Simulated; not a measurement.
# In started on a Na site in rocksalt NaF, 64 atoms, charge +2

All numbers come from an electronic-structure code (PAW, plane waves, no spin–orbit coupling) at the single k point (¼, ¼, ¼) without its symmetry partners. The atoms were relaxed with PBEsol in a fixed cell; other functionals are single points on those atoms unless said otherwise. The valence top and gap of the host come from its small cell on a dense mesh, with the band extrema sought between the mesh points, lined up by the mean potential, PBEsol gap 6.20 eV, HSE06 gap 8.50 eV. The charge correction uses an assumed dielectric constant of 5.1.

Relaxed structure:

```
CELL_PARAMETERS angstrom
9.26000 0.00000 0.00000
0.00000 9.26000 0.00000
0.00000 0.00000 9.26000
ATOMIC_POSITIONS crystal
F 0.25197 0.00022 0.99945
F 0.25431 0.00010 0.49935
F 0.25436 0.50008 0.99943
F 0.27365 0.50038 0.49933
F 0.74780 0.00023 0.99937
F 0.74530 0.00009 0.49932
F 0.74536 0.50021 0.99944
F 0.72614 0.50036 0.49929
F 0.99986 0.25227 0.99953
F 0.99984 0.25461 0.49938
F 0.99989 0.74816 0.99937
F 0.99986 0.74571 0.49948
F 0.49988 0.25474 0.99949
F 0.49991 0.27411 0.49920
F 0.49979 0.74563 0.99945
F 0.49992 0.72653 0.49920
F 0.99987 0.00012 0.25137
F 0.99982 0.00027 0.74748
F 0.99987 0.50037 0.25410
F 0.99989 0.50014 0.74488
F 0.49989 0.00018 0.25395
F 0.49987 0.00020 0.74479
F 0.49985 0.50020 0.27310
F 0.49988 0.50033 0.72557
F 0.25354 0.25394 0.25321
F 0.25360 0.25390 0.74566
F 0.25361 0.74646 0.25306
F 0.25361 0.74655 0.74570
F 0.74622 0.25389 0.25310
F 0.74613 0.25399 0.74562
F 0.74612 0.74644 0.25296
F 0.74617 0.74655 0.74571
Na 0.99979 0.00022 0.99943
Na 0.99996 0.00022 0.49941
Na 0.99987 0.50015 0.99929
Na 0.99991 0.50006 0.49951
Na 0.49995 0.00029 0.99950
Na 0.49980 0.99933 0.49947
Na 0.49988 0.50016 0.00018
Na 0.24797 0.24835 0.99936
Na 0.24073 0.24082 0.49951
Na 0.24795 0.75213 0.99956
Na 0.24043 0.75932 0.49938
Na 0.75175 0.24830 0.99951
Na 0.75895 0.24081 0.49948
Na 0.75177 0.75207 0.99960
Na 0.75932 0.75937 0.49942
Na 0.24790 0.00024 0.24749
Na 0.24799 0.00015 0.75137
Na 0.24052 0.50013 0.24016
Na 0.24069 0.50027 0.75879
Na 0.75180 0.00026 0.24764
Na 0.75169 0.00009 0.75128
Na 0.75925 0.50017 0.24021
Na 0.75906 0.50025 0.75876
Na 0.99988 0.24829 0.24758
Na 0.99979 0.24828 0.75125
Na 0.99988 0.75199 0.24751
Na 0.99985 0.75213 0.75136
Na 0.49980 0.24084 0.24039
Na 0.49991 0.24094 0.75875
Na 0.49986 0.75958 0.24013
Na 0.49983 0.75937 0.75895
In 0.49989 0.50033 0.49935
```

Chemical potentials μ are those of reference phases of the elements at zero temperature by the same functional (the usual solids, diamond for C, grey Sn, and the molecules H2, N2, O2, F2, Cl2, Br2 and S8).

| functional | E(defect) − E(host) − Σ nμ + q·E_VBM (eV) | monopole (eV) | alignment (eV) | formation energy at E_F = VBM (eV) | moment (μB) | wall time, shared host |
| --- | --- | --- | --- | --- | --- | --- |
| PBEsol | -5.58 | 1.73 | 0.22 | -3.63 | 0 (no spin) | 18 s on 8 threads of EPYC 9R45 (relaxation) |
| HSE06 | -8.55 | 1.73 | 0.25 | -6.57 | 0 (no spin) | 98 s on 8 threads of EPYC 9R45 |

Question: How does the monopole term follow by hand for this cubic cell?

Answer: q²·α·e²/(4πε₀)/(2εL) with the Madelung constant α = 2.837 and e²/4πε₀ = 14.40 eV·Å: 4 × 2.837 × 14.40 / (2 × 5.1 × 9.260) = 1.73 eV.

HSE06 one-electron levels near the gap (the ten most localised at most), from the host's valence top, not corrected for the charge's images:

| level (eV) | spin | filling | atoms sharing it | element of the atom with most weight |
| --- | --- | --- | --- | --- |
| 0.07 | both | 2.00 | 15.2 | F |
| 0.15 | both | 2.00 | 12.4 | F |
| 0.15 | both | 2.00 | 12.4 | F |
| 0.17 | both | 2.00 | 11.7 | F |
| 0.17 | both | 2.00 | 11.7 | F |
| 0.18 | both | 2.00 | 14.9 | F |
| 0.19 | both | 2.00 | 10.5 | F |
| 0.27 | both | 2.00 | 16.2 | F |
| 0.27 | both | 2.00 | 16.2 | F |
| 7.65 | both | 0.00 | 8.1 | In |

All elements are taken at their own reference at once; growth conditions shift these energies, within the limits that competing phases set.

One k point and a cell of this size can leave errors of several tenths of an eV in such numbers.
